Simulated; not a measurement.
Structure: a 12-atom cell of HfGe₃O₈ built on tetragonal HfO2 (relaxed group Pmm2) (no longer in that coordination), at its r2SCAN minimum. Space group Pmm2 (No. 25), orthorhombic; conventional cell a = 3.559 Å, b = 6.175 Å, c = 5.695 Å, 10.43 Å³ an atom. Ge is surrounded by 6 O at 1.77–2.28 Å; Ge is surrounded by 6 O at 1.74–2.25 Å; O is surrounded by 2 Ge at 1.77 Å; O is surrounded by 1 Ge at 1.74 Å and 1 Hf at 1.93 Å; O is surrounded by 3 Ge at 1.90–2.25 Å and 1 Hf at 2.39 Å; O is surrounded by 4 Ge at 1.89–2.28 Å; Hf is surrounded by 6 O at 1.93–2.39 Å; O is surrounded by 2 Ge at 1.85 Å (further sites aren't listed).

```cif
data_structure
_symmetry_space_group_name_H-M 'Pmm2'
_symmetry_Int_Tables_number 25
_cell_length_a 3.5588
_cell_length_b 6.1751
_cell_length_c 5.6953
_cell_angle_alpha 90.000
_cell_angle_beta 90.000
_cell_angle_gamma 90.000
_cell_volume 125.16
loop_
_atom_site_label
_atom_site_type_symbol
_atom_site_symmetry_multiplicity
_atom_site_Wyckoff_symbol
_atom_site_fract_x
_atom_site_fract_y
_atom_site_fract_z
_atom_site_occupancy
Ge1 Ge 2 h 0.50000 0.24824 0.54141 1
Ge2 Ge 1 a 0.00000 0.00000 0.95017 1
O1 O 1 c 0.50000 0.00000 0.38497 1
O2 O 2 g 0.00000 0.22357 0.13632 1
O3 O 2 g 0.00000 0.24709 0.65916 1
O4 O 1 c 0.50000 0.00000 0.83663 1
Hf1 Hf 1 b 0.00000 0.50000 0.97773 1
O5 O 1 d 0.50000 0.50000 0.36405 1
O6 O 1 d 0.50000 0.50000 0.81268 1
```

The questions ask for values computed with a plane-wave code on this geometry. These are computed values for a non-magnetic cell that may be hypothetical; none is a measurement.

Given (8×4×4 mesh): PBE gives an indirect gap of 1.90 eV, from S–Y (0.30 of the way from S) to Γ; the least direct gap is 2.09 eV at Γ.

Question: How does the gap change from PBE to PBE+SOC (8×4×4)?

Answer: With PBE+SOC the valence top lies at S–Y (0.33 of the way from S) and the conduction bottom at Γ, 1.90 eV higher; the smallest vertical gap, at Γ, is 2.09 eV. The gap differs by 0.00 eV from PBE's.

Question: What does r2SCAN give for the gap (8×4×4 mesh)?

Answer: With r2SCAN the valence top lies at S–Y (0.33 of the way from S) and the conduction bottom at Γ, 2.49 eV higher; the smallest vertical gap, at Γ, is 2.67 eV. The gap differs by +0.59 eV from PBE's.

Question: What are ε∞ and the Born charges with r2SCAN?

Answer: ε∞: 4.33, 4.65 and 3.99 along x, y and z. Born charges, averaged over directions: Ge +4.14 to +4.17, O -2.42 to -1.77, Hf +4.67 e. The program notes that the ground state's band table doesn't vouch for all the bands that the response reads.

Question: Relaxed again with PBEsol, is the cell stable at the zone centre, and where do its optical modes lie?

Answer: All optical modes at Γ are real, from 63 to 834 cm⁻¹ without the longitudinal term; this says nothing of other wave vectors. With the long-range field the highest mode reaches 844 cm⁻¹. By the program's warning the force constants, and with them frequencies and ε⁰, aren't converged on this mesh.

Only the levels marked +SOC include spin-orbit coupling.

Where an edge lies off the special points, it is a point of the mesh or the k point where a search put PBE's edge or least direct gap, reused for the other functionals, whose own edges may lie a little apart; PBE's own value is read along its path and can be a few hundredths of an eV high.

Set aside, since their points miss a band edge that the other levels read or their mesh is too coarse: HSE06, PBE0.

Run times: 8 timed runs behind this took 11 s to 4.5 min of wall time each (median 59 s), on one NVIDIA H100 GPU, with 2 threads of AMD EPYC 7R13 (Zen 3). Of these: r2SCAN single point (12 atoms), 11 s; PBE band structure (12 atoms), 16 s; r2SCAN relaxation (12 atoms), 48 s; PBEsol relaxation (12 atoms), 69 s; PBEsol phonon run, 75 s; PBE relaxation (12 atoms), 4.5 min. The times give a sense of scale, and aren't a controlled comparison. The hosts were shared, and the program was a development build.
